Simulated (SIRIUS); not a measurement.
Zr in SIRIUS: the effect of Hubbard term

The system is Zr.

```
Zr
1.0
     4.29913    0.00000    0.00000
     0.00000    4.29913    0.00000
     0.00000    0.00000    4.29913
Zr
3
Direct
  0.50000 0.00000 0.00000
  0.00000 0.50000 0.00000
  0.00000 0.00000 0.50000
```

The cell was built by a generator and needn't be a form met in nature.

Alike in all runs:

* Program: SIRIUS 7.10.0
* Task: single point
* Functional: PBE
* Potentials or basis: PseudoDojo 0.4.1 PBE standard (scalar relativistic)
* Cutoff: 915 eV
* Density cutoff: 3659 eV
* k mesh: 6 × 6 × 6
* Occupations: fermi-dirac, width 0.05 eV
* Spin: no spin polarisation
* Libxc names: ["XC_GGA_X_PBE", "XC_GGA_C_PBE"]
* Energy tol: 1e-08 Ha
* Density tol: 1e-06
* Mixer: anderson
* Mixing beta: 0.7
* Max scf: 100
* Radial cutoff for the potentials' integrals: 6.5 bohr

```tsv
Hubbard term	pressure (GPa)
none	?
Zr d U = 2 eV	2.6
Zr d U = 4 eV	5.8
Zr d U = 6 eV	11.7
Zr d U = 8 eV	31.0
```

What does the run with Hubbard term none give?

Pressure 0.0 GPa.

Worked out: A parabola through the other rows of the pressure, of slope -5.51 GPa per eV there, extrapolates to 10.1 GPa, against the run's 0.0.

Caveats: U without spin polarisation on a metal has little footing (some runs); the U is typed as a test and isn't derived for this compound (some runs); the pressure on the cell as given is tens of GPa (some runs).

Wall time of the runs with 3 atoms in the input: PBE single point, 66 s; PBE+U single point (4 runs), 1.9 to 5.6 min each. They ran on one thread of Arm Neoverse V2. The times give a sense of scale, and aren't a controlled comparison. The hosts were shared with other jobs.
